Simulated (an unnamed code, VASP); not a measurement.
**Tl: VASP beside the unnamed code**

```xyz
1
Lattice="3.1169 0.0000 0.0000 0.0000 3.1169 0.0000 0.0000 0.0000 3.1169" Properties=species:S:1:pos:R:3 pbc="T T T"
Tl    0.0000    0.0000    0.0000
```

The cell was built by a generator and needn't be a form met in nature.

Alike in both runs: task relaxation of cell and atoms; functional revPBE; k mesh 10 × 10 × 10; occupations fermi-dirac, width 0.1 eV; no spin polarisation.

```csv
,VASP,unnamed code
version,VASP 6.6.1,unnamed code
potentials or method,"VASP PAW PBE potentials, release 64 (Tl_d)","plane waves (420 eV) with PAW, scalar-relativistic"
plane-wave cutoff (eV),600,420
valence electrons in the cell,13,13
```

|  | VASP | unnamed code | unnamed code less VASP |
| --- | --- | --- | --- |
| relaxed volume (Å³/atom) | 36.19 | 36.27 | +0.075 |
| relaxed cell length with the largest relative difference (Å) | 3.308 | 3.310 | +0.0023 |
| energy change over the relaxation (meV/atom) | -77 | -78 | -1.1 |

Caveats: the volume moved by over 15 %; the PAW data sets were made with another functional, which shifts forces and pressure a little (VASP). The runs have no spin-orbit coupling, so splittings on Tl are missing.

Time and hardware:

- unnamed code: 5.1 s of wall time on 2 threads of an Arm Neoverse N1.

Each run was timed once on a host shared with other jobs, which can slow it. The unnamed code's time covers its whole relaxation, of 5 steps. The unnamed code was a development build. These times show the scale of the cost.
